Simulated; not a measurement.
**SrAl4 in the BaAl4-type structure**

Computed with an electronic-structure code (plane waves, PAW, 420 eV cutoff): PBE with spin–orbit coupling, two-component spinors, 10×10×10 k-mesh, Gaussian smearing of 0.05 eV. The datasets are the program's generated set soft_2.

```
Sr Al
1.0
    -2.22984    2.22984    5.62780
     2.22984   -2.22984    5.62780
     2.22984    2.22984   -5.62780
Sr Al
1 4
Direct
  0.00000 0.00000 0.00000
  0.75000 0.25000 0.50000
  0.25000 0.75000 0.50000
  0.38382 0.38382 0.00000
  0.61618 0.61618 0.00000
```

The compound is reported in the structure type of the start.

Cell and atoms are those of this level's equilibrium.

Path: Γ–X–P–N–Γ–M–S | S0–Γ | X–R | G–M, with Γ = (0.000, 0.000, 0.000), X = (0.000, 0.000, 0.500), P = (0.250, 0.250, 0.250), N = (0.000, 0.500, 0.000), M = (0.500, 0.500, -0.500), S = (0.289, 0.711, -0.289), S0 = (-0.289, 0.289, 0.289), R = (-0.078, 0.078, 0.500), G = (0.500, 0.500, -0.078) in reciprocal vectors of the calculation's cell.

Is it a metal or an insulator, and if it has a gap, where are the band edges on this path?

A metal: bands cross the Fermi level.

Levels between -4 and 4 eV from the Fermi level at the path's named points:
| point | below E_F (eV) | above E_F (eV) |
| --- | --- | --- |
| Γ | -2.23 -2.23 -2.23 -2.23 -1.43 -1.43 -0.29 -0.29 | 0.37 0.37 0.43 0.43 0.50 0.50 3.15 3.15 3.26 3.26 |
| X | -3.10 -3.10 -2.31 -2.31 -1.83 -1.83 | 0.64 0.64 1.32 1.32 1.39 1.39 3.56 3.56 |
| P | -2.88 -2.88 -2.11 -2.11 -2.08 -2.08 -0.24 -0.24 | 2.18 2.18 2.22 2.22 2.74 2.74 |
| N | -3.66 -3.66 -1.26 -1.26 -0.63 -0.63 -0.43 -0.43 -0.01 -0.01 | 0.88 0.88 1.02 1.02 1.33 1.33 3.81 3.81 |
| M | -2.23 -2.23 -2.21 -2.21 -2.07 -2.07 -0.55 -0.55 -0.36 -0.36 | 1.04 1.04 1.06 1.06 1.75 1.75 2.09 2.09 2.81 2.81 3.35 3.35 3.38 3.38 3.58 3.58 |
| S and S0 | -2.18 -2.18 -1.52 -1.52 -1.47 -1.47 -0.01 -0.01 | 0.15 0.15 1.05 1.05 1.47 1.47 1.68 1.68 2.37 2.37 3.05 3.05 3.97 3.97 |
| R and G | -3.32 -3.32 -2.13 -2.13 -1.74 -1.74 | 0.60 0.60 1.33 1.33 1.58 1.58 3.69 3.69 3.91 3.91 |

Timing: the run behind this (5 atoms in its input, 3 SCF iterations) took 3 min on 4 threads of Arm Neoverse V2, with a peak memory of 2.5 GiB. Launch command: `dft run input.yaml --threads 4 --pin off --max-ram 7168MiB --backend cpu --events-out ev --progress --plain --runs-dir out`. The host was shared with other jobs. The program was a development build.
